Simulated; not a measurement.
Fluorite HgF2, relaxed with r2SCAN. Space group Fm-3m (No. 225), cubic; a = 5.547 Å in the conventional setting, 14.22 Å³ an atom. Hg has 8 F at 2.40 Å; F has 4 Hg at 2.40 Å.

The axes x, y and z are those of this cell:
```
Hg F
1.0
     0.00000    2.77334    2.77334
     2.77334    0.00000    2.77334
     2.77334    2.77334    0.00000
Hg F
1 2
Direct
  0.00000 0.00000 0.00000
  0.25000 0.25000 0.25000
  0.75000 0.75000 0.75000
```

Unstrained: With HSE06 the gap is 2.898 eV and direct, at Γ. Meshes: HSE06 6×6×6. Strains are changes of length per length, and xy shears are angles. After each strain the atoms were relaxed again with r2SCAN within the symmetry that the strain leaves, so tilts or polar shifts that break it weren't tested; points keep the names that they have in the unstrained zone. (Simulation; spin polarisation is off.)

**Question.** Apply uniaxial -0.38 % along x, other directions held. How far does the gap move, against the unstrained cell?

**Answer.** HSE06: the gap goes from 2.898 to 2.895 eV (-0.003 eV); with HSE06 the top three valence levels at Γ, degenerate before, become 2+1 from the top over 11 meV.

**Question.** Estimate what xy shear, engineering strain (angle) +3.79 % does to the gap.

**Answer.** HSE06: the gap goes from 2.898 to 2.814 eV (-0.084 eV); with HSE06 the top three valence levels at Γ, degenerate before, become 1+1+1 from the top over 190 meV.

**Question.** Apply uniaxial +1.17 % along [111], other directions held. How far does the gap move, against the unstrained cell?

**Answer.** HSE06: the gap goes from 2.898 to 2.876 eV (-0.022 eV); with HSE06 the top three valence levels at Γ, degenerate before, become 2+1 from the top over 65 meV.

Spin-orbit coupling is left out; in compounds of Pb, Bi, Tl or Hg it can lower a gap by up to about 1 eV, split its edges or invert the bands.

The meshes of the hybrids are coarse, so their gaps aren't converged to the digits shown.

The splittings at Γ are without spin-orbit coupling, which regroups them where it is of like size or larger.

Timing: 4 timed runs behind this (HSE06 single point; inputs of 3 atoms) took 62 s to 1.7 min of wall time each, on 2 to 4 threads of Arm Neoverse N1 (where recorded). Launch command of the longest: `dft run input.yaml --threads 2 --pin off --max-ram 2211MiB --backend cpu --events-out ev --progress --plain --runs-dir out`. Some hosts were shared, and the program was a development build.
